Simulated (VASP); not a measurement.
Input of a VASP 6.6.1 run:

The input INCAR:

```
SYSTEM = Ni
ALGO = Normal
EDIFF = 1E-7
ENCUT = 520
GGA = PS
ISIF = 2
ISMEAR = 0
LASPH = .TRUE.
LCHARG = .FALSE.
LREAL = .FALSE.
LWAVE = .FALSE.
NBANDS = 17
NELM = 100
PREC = Accurate
SIGMA = 0.1
```

KPOINTS

```
k-points
0
G
  6 6 6
  0 0 0
```

Contents of POSCAR:

```
Ni
1.0
    1.2188474816      0.7037019217      3.9996654002
   -1.2188474816      0.7037019217      3.9996654002
    0.0000000000     -1.4074038432      3.9996654003
Ni
2
Direct
    0.2500003303      0.2500003303      0.2500003303
    0.7499996697      0.7499996697      0.7499996697
```

Potentials or basis: VASP PAW PBE potentials, release 64 (Ni).

Run with:

```console
$ cat potpaw_PBE.64/Ni/POTCAR > POTCAR
$ mpirun -np 1 vasp_std > vasp.out
```

**Question.** What does it give for the band gap on the k mesh?

**Answer.** None (metal or under the smearing width).

**Question.** Predict the pressure.

**Answer.** 0.0 GPa.

Caveat: the k mesh is coarse (spacing up to 0.50 Å⁻¹), so the values aren't converged; the PAW data sets were made with another functional, which shifts forces and pressure a little; the run has no spin polarisation. Spin polarisation is off, so any magnetic state and its effect on volume and gap are missing.

Timing: the PBEsol single point behind this (2 atoms in its input) took 7.8 s of wall time on one MPI rank of Intel Xeon 6975P-C (Granite Rapids). The host was shared, so the time is rough.
